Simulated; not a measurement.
The elements of this relaxed trial crystal are hidden behind letters.

```
lattice vectors (Å)
   4.2440    0.0000    0.0000
  -2.1220    3.6754    0.0000
   0.0000    0.0000   10.8594
fractional positions
X 0.3333 0.6667 0.6906
X 0.6667 0.3333 0.3094
X 0.0000 0.0000 0.0000
X 0.0000 0.0000 0.5000
Z 0.6667 0.3333 0.8410
Z 0.3333 0.6667 0.1590
```

Method: DFT PBE, scalar-relativistic, plane waves, PAW. The final run on the 6-atom cell used 420 eV, a Γ-centred 12×12×4 mesh, 0.10 eV smearing and no spin polarisation.

| Quantity | Value |
| --- | --- |
| Space group | P-3m1 (No. 164) |
| Conventional cell | a = 4.244 Å, c = 10.859 Å |
| Volume per atom | 28.23 Å³ |
| Density | 6.47 g/cm³ |
| Formation energy | +0.08 eV/atom |
| Gap on the 12×12×4 mesh of the 6-atom cell | 0 eV (a metal) |

Energies are uncorrected and count from the elements' standard states at the same level.

Question: X is a p-block element of period 5 and Z is a p-block element of period 4. Which elements are they?

Answer: X = Te, Z = As, so the formula is Te2As. Density times volume gives a mean mass of 6.47 × 28.23/1.6605 = 110.0 u per atom, and this set has 110.0 u. Among the elements that the hints allow, noble gases aside, only these give it. Around Te on a site of symmetry 3m lie 3 As at 2.94 Å and 3 Te at 3.21 Å; Te on a site of symmetry -3m is surrounded by 6 As at 3.00 Å; As has 6 Te at 2.94–3.00 Å; 1 more site not described.

Spin–orbit coupling, which can matter for Te, is left out. Symmetry constrained the relaxation, so the result can be a saddle point. Another cell of the same search, in C2/m, lies 32 meV/atom lower, so this cell isn't the stable form at this level.

Time and hardware: 3 of the runs behind this (PBE cell relaxation; inputs of 6 atoms) took 33 s to 5.5 min of wall time each, on one thread of Intel Xeon at 2.7 GHz. Launch command: `dft run input.yaml --threads 1 --pin off --max-ram 2560MiB --backend cpu --events-out ev --progress --plain --runs-dir out`. The hosts were shared, so the times are rough. The program was a development build.
